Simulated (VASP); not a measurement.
GeSe in VASP 6.6.1, single-point calculation

INCAR

```
GGA = PE
PREC = Accurate
LCHARG = .FALSE.
EDIFF = 1E-7
SIGMA = 0.02
LREAL = .FALSE.
LASPH = .TRUE.
IBRION = -1
NSW = 0
LWAVE = .FALSE.
NELM = 90
ISMEAR = -1
NBANDS = 17
ISIF = 2
ENCUT = 520
```

KPOINTS

```
KPOINTS created by Atomic Simulation Environment
0
Gamma
4 4 4
0 0 0
```

POSCAR

```
Ge Se
 1.0000000000000000
     0.0000000000000000    5.3118100000000004    5.1524599999999996
     5.3118100000000004    0.0000000000000000    5.1524599999999996
     5.3118100000000004    5.3118100000000004    0.0000000000000000
 Ge  Se
   1   1
Cartesian
  0.0000000000000000  0.0000000000000000  0.0000000000000000
  5.3118100000000004  5.3118100000000004  5.1524599999999996
```

The recommended PBE PAW datasets give the neutral cell 20 valence electrons.

Command

```
mpirun -np 1 vasp_std
```

OSZICAR

```
N       E                     dE             d eps       ncg     rms          rms(c)
DAV:   1     0.947275564723E+02    0.94728E+02   -0.83952E+03   450   0.100E+03
DAV:   2     0.917606790073E+01   -0.85551E+02   -0.82891E+02   587   0.203E+02
DAV:   3    -0.477610026550E+01   -0.13952E+02   -0.13705E+02   479   0.821E+01
DAV:   4    -0.533106065898E+01   -0.55496E+00   -0.55460E+00   535   0.208E+01
DAV:   5    -0.534937840891E+01   -0.18318E-01   -0.18317E-01   646   0.350E+00    0.587E+00
DAV:   6    -0.648079752476E+01   -0.11314E+01   -0.53651E+01   445   0.924E+00    0.140E+01
DAV:   7    -0.326766524986E+01    0.32131E+01   -0.59517E+01   453   0.745E+00    0.491E+00
DAV:   8    -0.287379278732E+01    0.39387E+00   -0.12244E-01   444   0.132E+00    0.466E+00
DAV:   9    -0.224763470411E+01    0.62616E+00   -0.14491E-01   468   0.759E-01    0.407E+00
DAV:  10    -0.235039015858E+01   -0.10276E+00   -0.69082E-03   476   0.260E-01    0.418E+00
...
DAV:  25    -0.155812963398E+01   -0.69344E-03   -0.20086E-03   446   0.607E-02    0.319E-01
DAV:  26    -0.155748723321E+01    0.64240E-03   -0.14984E-03   491   0.299E-02    0.137E-01
DAV:  27    -0.155732354579E+01    0.16369E-03   -0.80703E-04   447   0.273E-02    0.804E-03
DAV:  28    -0.155732401808E+01   -0.47229E-06   -0.54800E-06   493   0.863E-03    0.843E-03
DAV:  29    -0.155732872060E+01   -0.47025E-05   -0.14157E-05   491   0.349E-03    0.254E-02
DAV:  30    -0.155732514244E+01    0.35782E-05   -0.55616E-06   395   0.181E-03    0.148E-02
DAV:  31    -0.155732350972E+01    0.16327E-05   -0.17614E-05   479   0.261E-03    0.434E-03
DAV:  32    -0.155732340703E+01    0.10269E-06   -0.30892E-07   383   0.101E-03    0.206E-03
DAV:  33    -0.155732337315E+01    0.33881E-07   -0.60467E-07   250   0.689E-04
   1 F= -.15573234E+01 E0= -.15536171E+01  d E =-.741252E-02
```

It converged. Results: gap between bands v and c on the k mesh 0.08 eV; least direct gap on the k mesh 0.08 eV; pressure -1.1 GPa. Band v is the last that the valence electrons fill when counted band by band, and c is the next.

Task: What is wrong with this input?

Result: Cell typed in bohr. On sound settings PBE gives a gap of 0.29 eV on its mesh and a pressure of 3.6 GPa for the intended cell.

Time and hardware: the VASP run behind this (2 atoms in its input) took 2.8 min of wall time on one MPI rank of Intel Xeon Platinum 8488C. The host was shared with other jobs, which can slow a run.
